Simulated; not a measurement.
Input

```yaml
crystal:
  lattice:
    - [3.4037228837, 0.0, 0.0]
    - [-1.7018614419, 2.9477104847, 0.0]
    - [0.0, 0.0, 10.9001458703]
  atoms:
    - { symbol: Lu, position: [1.0, 0.0, 1.0] }
    - { symbol: Lu, position: [1.0, 1.0, 0.5] }
    - { symbol: Lu, position: [0.3333333333, 0.6666666667, 0.25] }
    - { symbol: Lu, position: [0.6666666667, 0.3333333333, 0.75] }
hamiltonian:
  xc: blyp
  pseudopotentials:
    kind: paw
    paw:
      Lu: "pseudopotentials/Lu.paw"
basis:
  ecutwfc: 420
  fft_grid_basis: typed
kpoints:
  mp_grid: { grid: [12, 12, 4], shift: [0, 0, 0] }
magnetization:
  spin_polarized: false
scf:
  occupations: { method: fermi_dirac, width: 0.1 }
  lower_state_search: "off"
output:
  stress: true
```

Terminal output

```
Engine: dft, x86_64-unknown-linux-gnu
Pseudopotentials: kind: paw
Pseudopotential: Lu, paw, valence charge 25, recommended cutoff 420 eV (normal) 
Functional definition: BLYP
  parameter beta = 0.0042
  parameter a = 0.04918
  parameter b = 0.132
  parameter c = 0.2533
  parameter d = 0.349
  exchange = b88_x(beta = beta)
  correlation = lyp_c(a = a, b = b, c = c, d = d)
Crystal: 4 atoms, lattice volume = 109.363 Å³
Basis set: ecut = 420 eV, 2137 PW (Γ), exchange–correlation on 48×48×150 points (8 copies of the dense FFT grid, shifted against one another)
Bands: 60, of which v1, the nominal top of the filled ones, is band 50 counted from 1 (49 counted from 0)
Symmetry: 24 space group operations
Space group: P63/mmc (ITA 194), of the structure as read, at distance tolerance 4.8e-5 Å
k-points: 57 of 576
Non-local potential: Lu, projectors of the file, l = 0: 3, l = 1: 2, l = 2: 2, l = 3: 3
PAW form: soft (Blöchl's): semilocal exchange-correlation on the pseudo side does not see the compensation charge
PAW frozen core: Lu, regenerated for the run's functional, and the local potential with it (the file was generated under x = pbe(κ = 0.804, μ = 0.2195149727645171), c = pbe(β = 0.06672455060314922))
PAW one-centre angular grid: Lu, 590 points (default); XC on 64 Gauss nodes
Initial density: superposition of atomic densities (neutral atoms: chi_scale 0, normalization atom), corrected by the library's trained network
Initial wavefunctions: pseudopotential atomic-orbital guess
Functional: x = b88, c = lyp
SCF iter   1: F=—  HF=-59023.530441 eV  |F-HF|=—  |Δ(HF+E_count)|=         —  Δρ=5.61e-3  dr2=1.96e-2  ethr=1.77e-3  ⟨swp⟩=6.4  Hψ=13033  notcnv=0
SCF iter   2: F=—  HF=-59023.508318 eV  |F-HF|=—  |Δ(HF+E_count)|=   2.21e-2  Δρ=3.18e-3  dr2=7.94e-3  ethr=1.96e-5  ⟨swp⟩=3.2  Hψ=8430  notcnv=0
SCF iter   3: F=—  HF=-59023.514524 eV  |F-HF|=—  |Δ(HF+E_count)|=   6.21e-3  Δρ=2.11e-3  dr2=4.82e-3  ethr=7.94e-6  ⟨swp⟩=3.0  Hψ=7647  notcnv=0
SCF iter   4: F=—  HF=-59023.509404 eV  |F-HF|=—  |Δ(HF+E_count)|=   5.12e-3  Δρ=1.04e-3  dr2=1.42e-3  ethr=4.82e-6  ⟨swp⟩=3.6  Hψ=8894  notcnv=0
SCF iter   5: F=—  HF=-59023.509656 eV  |F-HF|=—  |Δ(HF+E_count)|=   2.52e-4  Δρ=2.01e-4  dr2=2.04e-5  ethr=1.42e-6  ⟨swp⟩=2.0  Hψ=6230  notcnv=0
SCF iter   6: F=—  HF=-59023.509717 eV  |F-HF|=—  |Δ(HF+E_count)|=   6.09e-5  Δρ=1.14e-4  dr2=1.17e-5  ethr=2.04e-8  ⟨swp⟩=3.0  Hψ=9024  notcnv=0
SCF iter   7: F=—  HF=-59023.509699 eV  |F-HF|=—  |Δ(HF+E_count)|=   1.83e-5  Δρ=6.91e-5  dr2=3.91e-6  ethr=1.17e-8  ⟨swp⟩=3.0  Hψ=7636  notcnv=0
SCF iter   8: F=—  HF=-59023.509676 eV  |F-HF|=—  |Δ(HF+E_count)|=   2.24e-5  Δρ=1.24e-5  dr2=1.19e-7  ethr=3.91e-9  ⟨swp⟩=3.0  Hψ=8766  notcnv=0
SCF iter   9: F=—  HF=-59023.509676 eV  |F-HF|=—  |Δ(HF+E_count)|=   2.64e-7  Δρ=5.53e-6  dr2=3.12e-8  ethr=1.00e-10  ⟨swp⟩=7.7  Hψ=20401  notcnv=0
SCF iter  10: F=-59023.509676 eV  HF=-59023.509676 eV  |F-HF|=3.62e-8  |Δ(HF+E_count)|=   9.82e-8  Δρ=1.62e-6  dr2=3.30e-9  ethr=3.12e-11  ⟨swp⟩=6.1  Hψ=17312  notcnv=0
SCF 1 converged in 10 iterations: F = -59023.509676 eV  dr2 = 3.30e-9
SCF converged after 10 iterations
Free energy (F): -59023.509676 eV
Harris-Foulkes:  -59023.509676 eV  (|F-HF|=3.62e-8)
Internal energy: -59023.324821 eV  (E = F + TS)
E sigma→0 (E₀):  -59023.417248 eV
Entropy (-TS):   -0.184855 eV (-46.214 meV/atom)
Fermi energy:    15.244364 eV
--- Per-component energies (eV) ---
  E_band       = 136.508774
  E_kinetic    = 1680.113224
  E_local      = -26302.407098  (includes V_loc(G=0)·N_el)
  E_nonlocal   = 2291.164668
  E_hartree    = 11032.791083
  E_xc         = -862.407904
  E_vxc        = -1018.509716  (∫ρ·V_xc dr)
  E_paw        = -29607.080990  (= ΣΔE_a)
  E_vpaw       = 1420.559263  (= ΣTr[D̂ρ^β])
  E_aug_tail   = 0.000118  (compensation charges beyond the density's cutoff)
  E_ewald      = -17255.637952
  E_core_change = 0.140031  (= ΣΔE_core)
  E_smearing   = -0.184855  (= −TS)
  E_closure    = -0.000000  (closes the sum)
  Σ components = -59023.509676   (vs F -59023.509676, Δ=0.00e0)
--- Stress (GPa, compression-positive) ---
        3.933405      -0.000000      -0.000000
       -0.000000       3.933405       0.000000
       -0.000000       0.000000       4.235157
  P = ⅓ Tr σ = 4.0340 GPa (40.340 kbar)
```

Cost: the BLYP equation of state behind this (4 atoms in its input) needed 20 s on 2 threads (processor not recorded). The program was a development build.
